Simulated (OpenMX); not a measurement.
# HfIn4SiO6 (C2) in OpenMX: further runs

Aim: see how the results for HfIn4SiO6 move with the level of theory and the settings. Levels: LDA, PBE. Tasks: single point, band structure.

Everything below comes from runs of OpenMX 3.8.5. Logs are shortened: lines on timing, memory, paths and dates and some standing lists are left out, and cuts for length are marked.

## 1. The structure

Symmetry: C2, No. 5, monoclinic system. Conventional cell: a = 5.432 Å, b = 9.407 Å, c = 7.635 Å, α = 90.00°, β = 104.03°, γ = 90.00°. Around Hf (site symmetry 2) lie 6 O at 2.13 to 2.14 Å. In (site symmetry 2) is surrounded by 2 O at 2.73 Å and 4 In at 3.12 Å. In (site symmetry 2) is surrounded by 6 O at 2.23 Å. In (site symmetry 2) has 2 O at 2.73 Å and 3 In at 3.07 to 3.12 Å as nearest neighbours. Around In (site symmetry 2) lie 2 O at 2.73 Å and 3 In at 3.07 to 3.12 Å. Si (site symmetry 2) is surrounded by 6 O at 1.85 Å. O (site symmetry 1) has 1 Si at 1.85 Å as nearest neighbours. O (site symmetry 1) has 1 Si at 1.85 Å as nearest neighbours.

The cell was built by a generator and needn't be a form met in nature.

## 2. Single point, LDA, 15.77 Å³/atom

Input file HfIn4SiO6.dat:

```
System.CurrrentDirectory             ./
System.Name                          HfIn4SiO6
DATA.PATH                            ./DFT_DATA13
level.of.stdout                      1
level.of.fileout                     0
Species.Number                       4
<Definition.of.Atomic.Species
  Hf  Hf7.0-s3p2d2f1         Hf_CA13
  In  In7.0-s3p2d2           In_CA13
  Si  Si7.0-s2p2d1           Si_CA13
  O   O6.0-s2p2d1            O_CA13
Definition.of.Atomic.Species>

Atoms.Number                         12
Atoms.SpeciesAndCoordinates.Unit     FRAC
<Atoms.SpeciesAndCoordinates
    1  Hf    0.2048000000    0.7952000000    0.0000000000   6.000  6.000
    2  In    0.3713900000    0.6286100000    0.5000000000   6.500  6.500
    3  In    0.5381200000    0.4618800000    0.0000000000   6.500  6.500
    4  In    0.0350000000    0.9650000000    0.5000000000   6.500  6.500
    5  In    0.7090700000    0.2909300000    0.5000000000   6.500  6.500
    6  Si    0.8714600000    0.1285400000    0.0000000000   2.000  2.000
    7  O     0.1074100000    0.0691800000    0.8666700000   3.000  3.000
    8  O     0.9308200000    0.8925900000    0.1333300000   3.000  3.000
    9  O     0.8397500000    0.3782000000    0.8666900000   3.000  3.000
   10  O     0.6218000000    0.1602500000    0.1333100000   3.000  3.000
   11  O     0.1981300000    0.4689100000    0.1333800000   3.000  3.000
   12  O     0.5310900000    0.8018700000    0.8666200000   3.000  3.000
Atoms.SpeciesAndCoordinates>

Atoms.UnitVectors.Unit               Ang
<Atoms.UnitVectors
     2.7160300000   -4.7033200000    0.0044800000
     2.7160300000    4.7033200000    0.0044800000
    -1.8630900000    0.0000000000    7.4041500000
Atoms.UnitVectors>

scf.XcType                           LDA
scf.SpinPolarization                 off
scf.ElectronicTemperature            580.226
scf.energycutoff                     500.0
scf.maxIter                          100
scf.EigenvalueSolver                 band
scf.Kgrid                            7 7 5
scf.Mixing.Type                      rmm-diisk
scf.Init.Mixing.Weight               0.05
scf.Min.Mixing.Weight                0.001
scf.Max.Mixing.Weight                0.3
scf.Mixing.History                   25
scf.Mixing.StartPulay                8
scf.criterion                        1.0e-8
MD.Type                              nomd
```

Potentials or basis: OpenMX 2013 LDA set, Hf7.0-s3p2d2f1, In7.0-s3p2d2, Si7.0-s2p2d1, O6.0-s2p2d1, fixed grid of 63 × 63 × 100 points.

On the command line:

```console
$ openmx HfIn4SiO6.dat -nt 1 > HfIn4SiO6.std
```

HfIn4SiO6.out:

```text
Required cutoff energy (Ryd) for 3D-grids = 500.0000
      Used cutoff energy (Ryd) for 3D-grids = 518.9321, 518.9321, 503.7237
  Num. of grids of a-, b-, and c-axes = 63, 63, 100

  Num.Grid1.    63
  Num.Grid2.    63
  Num.Grid3.   100

  Cell_Volume =   1277.088573700491 (Bohr^3)
  GridVol     =      0.003217658286 (Bohr^3)
  Cell vectors (bohr) of the grid cell (gtv)
    gtv_a =  0.081469086933, -0.141079143438,  0.000134380515
    gtv_b =  0.081469086933,  0.141079143438,  0.000134380515
    gtv_c = -0.035207295921,  0.000000000000,  0.139918146783
    |gtv_a| =  0.162912721716
    |gtv_b| =  0.162912721716
    |gtv_c| =  0.144279733453

***********************************************************

***********************************************************
                  SCF history at MD= 1
***********************************************************

   SCF=   1  NormRD=  1.000000000000  Uele= -68.460521587803
   SCF=   2  NormRD=  6.079779249386  Uele= -68.092339063325
   SCF=   3  NormRD=  6.059440955778  Uele= -68.085081719709
   SCF=   4  NormRD=  3.072765574013  Uele= -67.047374371535
   SCF=   5  NormRD=  1.556343921468  Uele= -66.515106075714
   SCF=   6  NormRD=  1.104324281003  Uele= -66.461139908717
   SCF=   7  NormRD=  0.779409554630  Uele= -66.510180518295
   SCF=   8  NormRD=  0.545381940341  Uele= -66.544865820452
   SCF=   9  NormRD=  0.029558595037  Uele= -66.581408491995
   SCF=  10  NormRD=  0.026191939178  Uele= -66.588245894370
   SCF=  11  NormRD=  0.009489590706  Uele= -66.574831092993
   SCF=  12  NormRD=  0.001307095006  Uele= -66.578248706254
   SCF=  13  NormRD=  0.000595524623  Uele= -66.577626956723
   SCF=  14  NormRD=  0.000291279244  Uele= -66.577452616608
   SCF=  15  NormRD=  0.000085398742  Uele= -66.577564460214
   SCF=  16  NormRD=  0.000058348832  Uele= -66.577581382426
   SCF=  17  NormRD=  0.000007566752  Uele= -66.577576484611
   SCF=  18  NormRD=  0.000002560087  Uele= -66.577572661452
   SCF=  19  NormRD=  0.000001442872  Uele= -66.577572801844
   SCF=  20  NormRD=  0.000000220010  Uele= -66.577573024773
   SCF=  21  NormRD=  0.000000086056  Uele= -66.577573081030
   SCF=  22  NormRD=  0.000000080506  Uele= -66.577573079627

***********************************************************
        Total energy (Hartree) at MD = 1
***********************************************************

  Uele.        -66.577573079627

  Ukin.        266.127671129326
  UH0.       -4686.410833329704
  UH1.           0.223300746014
  Una.        -244.494961939381
  Unl.         -11.607761201525
  Uxc0.        -35.524202511265
  Uxc1.        -35.524202511265
  Ucore.      4361.287045023283
  Uhub.          0.000000000000
  Ucs.           0.000000000000
  Uzs.           0.000000000000
  Uzo.           0.000000000000
  Uef.           0.000000000000
  UvdW           0.000000000000
  Utot.       -385.923944594518

  Note:
[... 19 lines left out ...]
  (see also PRB 72, 045121(2005) for the energy contributions)

  Chemical potential (Hartree)      -0.150970260035

***********************************************************
           Eigenvalues (Hartree) of SCF KS-eq.
***********************************************************

   Chemical Potential (Hatree) =  -0.15097026003532
   Number of States            = 104.00000000000007
   Eigenvalues
              Up-spin           Down-spin

   kloop=0
   k1=  -0.42857 k2=  -0.42857 k3=  -0.40000

    1   -2.50338858827257  -2.50338858827257
    2   -1.34559276479150  -1.34559276479150
    3   -1.34543715916149  -1.34543715916149
    4   -1.34323129370451  -1.34323129370451
    5   -0.91972457529981  -0.91972457529981
    6   -0.88867155406343  -0.88867155406343
[... 52 lines left out ...]
   59   -0.01842271488655  -0.01842271488655
   60   -0.01475691850377  -0.01475691850377
   [... 133 higher levels ...]

   kloop=1
   k1=  -0.42857 k2=  -0.42857 k3=  -0.20000

    1   -2.50338854186279  -2.50338854186279
    2   -1.34559317451330  -1.34559317451330
    3   -1.34543613326085  -1.34543613326085
[... 43 lines left out ...]

    2   In          Up spin      Down spin     Sum           Diff
            multiple
  s           0    0.825874372  0.825874372   1.651748744   0.000000000
   sum over m      0.825874372  0.825874372   1.651748744   0.000000000
  s           1    0.003352518  0.003352518   0.006705035   0.000000000
   sum over m      0.003352518  0.003352518   0.006705035   0.000000000
  s           2   -0.000435673 -0.000435673  -0.000871346   0.000000000
   sum over m     -0.000435673 -0.000435673  -0.000871346   0.000000000
   sum over m+mul  0.828791216  0.828791216   1.657582433   0.000000000
  px          0    0.241199975  0.241199975   0.482399950   0.000000000
  py          0    0.232703486  0.232703486   0.465406972   0.000000000
  pz          0    0.117707318  0.117707318   0.235414635   0.000000000
   sum over m      0.591610779  0.591610779   1.183221558   0.000000000
  px          1   -0.019253203 -0.019253203  -0.038506405   0.000000000
  py          1   -0.019856352 -0.019856352  -0.039712704   0.000000000
  pz          1   -0.006566254 -0.006566254  -0.013132507   0.000000000
   sum over m     -0.045675808 -0.045675808  -0.091351616   0.000000000
   sum over m+mul  0.545934971  0.545934971   1.091869942   0.000000000
  d3z^2-r^2   0    0.999052158  0.999052158   1.998104316   0.000000000
[... 260 lines left out ...]
  px          0    0.753491605  0.753491605   1.506983211   0.000000000
  py          0    0.785671005  0.785671005   1.571342009   0.000000000
  pz          0    0.794284392  0.794284392   1.588568783   0.000000000
   sum over m      2.333447002  2.333447002   4.666894003   0.000000000
  px          1    0.001080450  0.001080450   0.002160900   0.000000000
  py          1    0.000030160  0.000030160   0.000060319   0.000000000
  pz          1    0.003628080  0.003628080   0.007256160   0.000000000
   sum over m      0.004738689  0.004738689   0.009477379   0.000000000
   sum over m+mul  2.338185691  2.338185691   4.676371382   0.000000000
  d3z^2-r^2   0    0.000471551  0.000471551   0.000943102   0.000000000
  dx^2-y^2    0   -0.000073015 -0.000073015  -0.000146030   0.000000000
  dxy         0    0.000426981  0.000426981   0.000853962   0.000000000
  dxz         0    0.001589394  0.001589394   0.003178788   0.000000000
  dyz         0    0.001305852  0.001305852   0.002611704   0.000000000
   sum over m      0.003720763  0.003720763   0.007441527   0.000000000
   sum over m+mul  0.003720763  0.003720763   0.007441527   0.000000000

***********************************************************
       xyz-coordinates (Ang) and forces (Hartree/Bohr)
***********************************************************

<coordinates.forces
  12
    1    Hf     2.71603   2.77684   0.00448   0.000000006262  0.000547370401 -0.000000000729
    2    In     1.78448   1.20979   3.70655   0.000000026000  0.000766050863 -0.000000003713
    3    In     2.71603  -0.35858   0.00448   0.000000005945  0.000048127367 -0.000000002410
    4    In     1.78448   4.37409   3.70655  -0.000000018665 -0.000079507149  0.000000005298
    5    In     1.78448  -1.96665   3.70655  -0.000000009853 -0.000373285561 -0.000000006204
    6    Si     2.71603  -3.49419   0.00448  -0.000000006760  0.000351848576 -0.000000000594
    7     O    -1.13506  -0.17981   6.41775  -0.001830568369 -0.006571313137  0.006444722622
    8     O     4.70403  -0.17981   0.99536   0.001830540636 -0.006571319517 -0.006444719492
    9     O     1.69327  -2.17082   6.42256   0.006090879483  0.001147968987  0.006166891745
   10     O     1.87570  -2.17082   0.99055  -0.006090864209  0.001147948796 -0.006166899759
   11     O     1.56320   1.27356   0.99055   0.004231603173  0.004914339441 -0.006278652262
   12     O     2.00577   1.27356   6.42256  -0.004231593640  0.004914322966  0.006278663984
coordinates.forces>

***********************************************************
       Fractional coordinates of the final structure
***********************************************************

     1     Hf     0.20480000000000   0.79520000000000   0.00000000000000
     2     In     0.37139000000000   0.62861000000000   0.50000000000000
     3     In     0.53812000000000   0.46188000000000   0.00000000000000
     4     In     0.03500000000000   0.96500000000000   0.50000000000000
     5     In     0.70907000000000   0.29093000000000   0.50000000000000
     6     Si     0.87146000000000   0.12854000000000   0.00000000000000
     7      O     0.10741000000000   0.06918000000000   0.86667000000000
     8      O     0.93082000000000   0.89259000000000   0.13333000000000
     9      O     0.83975000000000   0.37820000000000   0.86669000000000
    10      O     0.62180000000000   0.16025000000000   0.13331000000000
    11      O     0.19813000000000   0.46891000000000   0.13338000000000
    12      O     0.53109000000000   0.80187000000000   0.86662000000000
```

It took 18 min on 1 thread of Intel Xeon Platinum 8375C at 2.90GHz (Ice Lake), shared host; peak memory 2.5 GiB.

Results:

```yaml
Free_energy: -10501.5435 eV
Largest_force: 0.483 eV/Å
Band_gap_on_the_k_mesh: none (metal or under the smearing width)
Mulliken_charges: Hf +0.54; In +0.11, +0.56; Si +1.28; O -0.45 e
```

Caveat: the basis has few d functions beyond the semicore shells, which can make volumes several per cent too large; Mulliken charges move with the basis; the basis of atomic orbitals isn't converged, which shifts pressures, moduli and gaps.

## 3. Single point, LDA, 15.46 Å³/atom (volume scaled by 0.98)

Changes to HfIn4SiO6.dat since step 2:

```diff
@@ -32,5 +32,5 @@
 <Atoms.UnitVectors
-     2.7160300000   -4.7033200000    0.0044800000
-     2.7160300000    4.7033200000    0.0044800000
-    -1.8630900000    0.0000000000    7.4041500000
+     2.6978010615   -4.6717531428    0.0044499320
+     2.6978010615    4.6717531428    0.0044499320
+    -1.8505856635    0.0000000000    7.3544562208
 Atoms.UnitVectors>
@@ -40,3 +40,2 @@
 scf.ElectronicTemperature            580.226
-scf.energycutoff                     500.0
 scf.maxIter                          100
@@ -52 +51,3 @@
 MD.Type                              nomd
+scf.Ngrid                            63 63 100
+scf.energycutoff                     500.0
```

Potentials or basis: OpenMX 2013 LDA set, Hf7.0-s3p2d2f1, In7.0-s3p2d2, Si7.0-s2p2d1, O6.0-s2p2d1, fixed grid of 63 × 63 × 100 points.

On the command line:

```console
$ openmx HfIn4SiO6.dat -nt 1 > HfIn4SiO6.std
```

It took 17 min on 1 thread of Intel Xeon Platinum 8375C at 2.90GHz (Ice Lake), shared host; peak memory 2.5 GiB.

It converged, with:

| Property | Result |
| --- | --- |
| Free energy | -10501.6819 eV |
| Largest force | 0.346 eV/Å |
| Band gap on the k mesh | none (metal or under the smearing width) |
| Mulliken charges | Hf +0.53; In +0.11, +0.57, +0.10; Si +1.29; O -0.45 e |

Caveat: the basis has few d functions beyond the semicore shells, which can make volumes several per cent too large; Mulliken charges move with the basis; the basis of atomic orbitals isn't converged, which shifts pressures, moduli and gaps.

## 4. Single point, LDA, 16.09 Å³/atom (volume scaled by 1.02)

Changes to HfIn4SiO6.dat since step 3:

```diff
@@ -32,5 +32,5 @@
 <Atoms.UnitVectors
-     2.6978010615   -4.6717531428    0.0044499320
-     2.6978010615    4.6717531428    0.0044499320
-    -1.8505856635    0.0000000000    7.3544562208
+     2.7340174778   -4.7344687223    0.0045096697
+     2.7340174778    4.7344687223    0.0045096697
+    -1.8754287040    0.0000000000    7.4531855350
 Atoms.UnitVectors>
```

On the command line:

```console
$ openmx HfIn4SiO6.dat -nt 1 > HfIn4SiO6.std
```

Wall time 16 min (1 thread of Intel Xeon Platinum 8375C at 2.90GHz (Ice Lake), shared host); peak memory 2.5 GiB.

It converged, with:

```yaml
Free_energy: -10501.3548 eV
Largest_force: 0.639 eV/Å
Band_gap_on_the_k_mesh: none (metal or under the smearing width)
Mulliken_charges: Hf +0.55; In +0.12, +0.55, +0.11; Si +1.27; O -0.45 e
```

Caveat: the basis has few d functions beyond the semicore shells, which can make volumes several per cent too large; Mulliken charges move with the basis; the basis of atomic orbitals isn't converged, which shifts pressures, moduli and gaps.

## 5. Single point, LDA, 15.14 Å³/atom (volume scaled by 0.96)

Changes to HfIn4SiO6.dat since step 4:

```diff
@@ -32,5 +32,5 @@
 <Atoms.UnitVectors
-     2.7340174778   -4.7344687223    0.0045096697
-     2.7340174778    4.7344687223    0.0045096697
-    -1.8754287040    0.0000000000    7.4531855350
+     2.6793223921   -4.6397538294    0.0044194520
+     2.6793223921    4.6397538294    0.0044194520
+    -1.8379100214    0.0000000000    7.3040816521
 Atoms.UnitVectors>
```

On the command line:

```console
$ openmx HfIn4SiO6.dat -nt 1 > HfIn4SiO6.std
```

Run time: 18 min. Hardware: 1 thread of Intel Xeon Platinum 8375C at 2.90GHz (Ice Lake), shared host; peak memory 2.6 GiB.

Results (log left out):

```
Free energy            : -10501.7635 eV
Largest force          : 0.297 eV/Å
Band gap on the k mesh : none (metal or under the smearing width)
Mulliken charges       : Hf +0.52; In +0.10, +0.58; Si +1.30; O -0.45 e
```

Caveat: the basis has few d functions beyond the semicore shells, which can make volumes several per cent too large; Mulliken charges move with the basis; the basis of atomic orbitals isn't converged, which shifts pressures, moduli and gaps.

## 6. Band structure, PBE

Changes to HfIn4SiO6.dat since step 5:

```diff
@@ -7,6 +7,6 @@
 <Definition.of.Atomic.Species
-  Hf  Hf7.0-s3p2d2f1         Hf_CA13
-  In  In7.0-s3p2d2           In_CA13
-  Si  Si7.0-s2p2d1           Si_CA13
-  O   O6.0-s2p2d1            O_CA13
+  Hf  Hf7.0-s3p2d2           Hf_PBE13
+  In  In7.0-s3p2d1           In_PBE13
+  Si  Si7.0-s2p1d1           Si_PBE13
+  O   O6.0-s2p2              O_PBE13
 Definition.of.Atomic.Species>
@@ -32,10 +32,11 @@
 <Atoms.UnitVectors
-     2.6793223921   -4.6397538294    0.0044194520
-     2.6793223921    4.6397538294    0.0044194520
-    -1.8379100214    0.0000000000    7.3040816521
+     2.7160300000   -4.7033200000    0.0044800000
+     2.7160300000    4.7033200000    0.0044800000
+    -1.8630900000    0.0000000000    7.4041500000
 Atoms.UnitVectors>
 
-scf.XcType                           LDA
+scf.XcType                           GGA-PBE
 scf.SpinPolarization                 off
 scf.ElectronicTemperature            580.226
+scf.energycutoff                     500.0
 scf.maxIter                          100
@@ -50,4 +51,18 @@
 scf.criterion                        1.0e-8
+scf.stress.tensor                    on
 MD.Type                              nomd
-scf.Ngrid                            63 63 100
-scf.energycutoff                     500.0
+Band.dispersion                      on
+Band.Nkpath                          11
+<Band.kpath
+   11   0.000000  0.000000  0.000000   -0.333368 -0.333368  0.056812  G Y
+    4  -0.333368 -0.333368  0.056812   -0.363570 -0.363570  0.407028  Y F
+    4  -0.363570 -0.363570  0.407028   -0.303166 -0.303166  0.706596  F H
+   10  -0.303166 -0.303166  0.706596    0.000000  0.000000  0.500000  H Z
+    9   0.000000  0.000000  0.500000   -0.500000  0.500000  0.500000  Z I
+    4  -0.500000  0.500000  0.500000   -0.636430  0.363570  0.592972  I F1
+    4  -0.696834  0.303166  0.293404   -0.666632  0.333368 -0.056812  H1 Y1
+    6  -0.666632  0.333368 -0.056812   -0.500000  0.500000  0.000000  Y1 X
+    9  -0.500000  0.500000  0.000000    0.000000  0.000000  0.000000  X G
+    9   0.000000  0.000000  0.000000   -0.500000  0.000000  0.000000  G N
+   10  -0.500000  0.000000  0.500000    0.000000  0.000000  0.000000  M G
+Band.kpath>
```

Potentials or basis: OpenMX 2013 PBE set, Hf7.0-s3p2d2, In7.0-s3p2d1, Si7.0-s2p1d1, O6.0-s2p2, grid cutoff 500 Ry.

On the command line:

```console
$ openmx HfIn4SiO6.dat -nt 1 > HfIn4SiO6.std
```

Wall time 3.8 min (1 thread of AMD EPYC 9R45 (Zen 5), shared host); peak memory 2.1 GiB.

It converged, with:

```
Free energy             : -10495.2063 eV
Pressure                : 3.0 GPa
Largest force           : 0.368 eV/Å
Band gap along the path : none (metal or under the smearing width)
Mulliken charges        : Hf +1.02; In +0.14, +0.93, +0.15; Si +0.61; O -0.50 e
```

Forces on the atoms (eV/Å):
```
Hf   0.000  0.015  0.000
In   0.000  0.001  0.000
In   0.000 -0.002  0.000
In   0.000 -0.020  0.000
In   0.000  0.034  0.000
Si   0.000  0.013  0.000
O    0.004 -0.221 -0.292
O   -0.004 -0.221  0.292
O    0.169  0.085 -0.307
O   -0.169  0.085  0.307
O    0.166  0.118  0.306
O   -0.166  0.118 -0.306
```

Levels at the corners of the path, in eV from the Fermi level:
```tsv
point	band 49	band 50	band 51	band 52	band 53	band 54	band 55	band 56
Γ	-3.56	-0.74	-0.56	-0.38	-0.21	-0.03	0.00	0.40
Y	-3.69	-3.37	-3.31	1.07	1.29	1.39	2.08	2.12
F	-3.66	-3.15	-3.06	0.89	1.09	1.48	1.77	2.17
H	-3.55	-3.33	-3.14	0.94	1.31	1.46	1.73	1.84
Z	-3.23	-1.08	-0.74	-0.56	-0.19	-0.13	-0.04	0.01
I	-3.25	-3.00	-2.30	-1.81	0.75	1.47	1.84	1.89
F1|H1	-3.66	-3.15	-3.06	0.89	1.09	1.48	1.77	2.17
Y1	-3.69	-3.37	-3.31	1.07	1.29	1.39	2.08	2.12
X	-3.67	-3.51	-2.22	-1.65	0.96	1.52	1.67	2.10
Γ	-3.56	-0.74	-0.56	-0.38	-0.21	-0.03	0.00	0.40
N|M	-3.60	-3.32	-2.29	-1.83	0.93	1.54	1.73	1.99
Γ	-3.56	-0.74	-0.56	-0.38	-0.21	-0.03	0.00	0.40
```

Caveat: the basis has few d functions beyond the semicore shells, which can make volumes several per cent too large; Mulliken charges move with the basis; spin-orbit coupling is left out, which moves the levels of the heavy elements; the basis of atomic orbitals isn't converged, which shifts pressures, moduli and gaps.
